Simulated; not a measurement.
# Ni, bcc: geometry optimisation

The calculation used DFT, r2SCAN, plane waves (500 eV) with PAW, scalar-relativistic. (PAW data from PBE, frozen cores regenerated.)

k-point mesh 16×16×16, Fermi-Dirac smearing 0.1 eV, no spin polarisation. Cell and atoms relax.

Starting structure:

```yaml
crystal:
  lattice:
    - [-1.3984527048, 1.3984527048, 1.3984527048]
    - [1.3984527048, -1.3984527048, 1.3984527048]
    - [1.3984527048, 1.3984527048, -1.3984527048]
  atoms:
    - { symbol: Ni, position: [0.0, 0.0, 0.0] }
hamiltonian:
  xc: r2scan
  pseudopotentials:
    kind: paw
    paw:
      Ni: "pseudopotentials/Ni.paw"
basis:
  ecutwfc: 500
  fft_grid_basis: typed
kpoints:
  mp_grid: { grid: [16, 16, 16], shift: [0, 0, 0] }
magnetization:
  spin_polarized: false
scf:
  occupations: { method: fermi_dirac, width: 0.1 }
relax:
  max_steps: 60
  f_tol: 0.01
  cell: {}
```

**Question.** What cell does the relaxation end in?

**Answer.** Im-3m with a = 2.756 Å; 10.47 Å³ per atom against 10.94 at the start (-4.3 %).

**Question.** How much energy does the relaxation gain?

**Answer.** 13.8 meV per atom.

Spin polarisation is off here; a magnetic state may lie lower.

Cost: the r2SCAN relaxation behind this took 29 s of wall time on one thread of Intel Xeon Platinum 8259CL (Skylake/Cascade Lake). The command was `dft run input.yaml --threads 1 --pin off --max-ram 3584MiB --backend cpu --events-out ev --progress --plain --runs-dir out`. The host was shared with other jobs. The program was a development build.
